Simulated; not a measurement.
Consider a crystal of Hg3O4 in space group Im-3m (No. 229), with Hg on 6b; O on 8c.

All numbers below come from an electronic-structure code, DFT PBE, scalar-relativistic, plane waves, PAW. Cutoff 420 eV, Γ-centred mesh, Gaussian smearing, no spin polarisation.

The zero of energy is the elements' standard structures at the same level (O₂ as a molecule); no fitted shifts are applied. The references include crystalline Hg.

Question: Predict the relaxed structure.

Answer:

Space group Im-3m (No. 229). a = 5.827 Å, b = 5.827 Å, c = 5.827 Å, α = 90.00°, β = 90.00°, γ = 90.00°
```
atom  site  symmetry       x       y       z
  Hg    6b    4/mm.m  0.5000  0.0000  0.0000
   O    8c      .-3m  0.2500  0.2500  0.2500
```

Around Hg lie 8 O at 2.52 Å and 4 Hg at 2.91 Å; O is surrounded by 6 Hg at 2.52 Å and 6 O at 2.91 Å.

Question: Where does its energy lie, and is it a metal?

Answer: The formation energy is +0.45 eV/atom and the gap on the 10×10×10 mesh of the 7-atom cell is 0 eV (a metal). It can't be a ground state, since the elements alone are lower.

The last run used Gaussian smearing of 0.10 eV. These runs have no spin–orbit coupling, which can matter for Hg. The cell is a metal run without spin; a magnetic state may lie lower. Symmetry constrained the relaxation, so the result can be a saddle point.

Wall-clock times with 7 atoms in the input, where recorded: PBE single point, 2.9 s; PBE cell relaxation (2 runs), 11 to 49 s each. They ran on one thread of Arm Neoverse V1. Launch command: `dft run input.yaml --threads 1 --pin off --max-ram 2048MiB --backend cpu --events-out ev --progress --plain --runs-dir out`. This isn't a like-for-like benchmark. The hosts were shared, and the program was a development build.
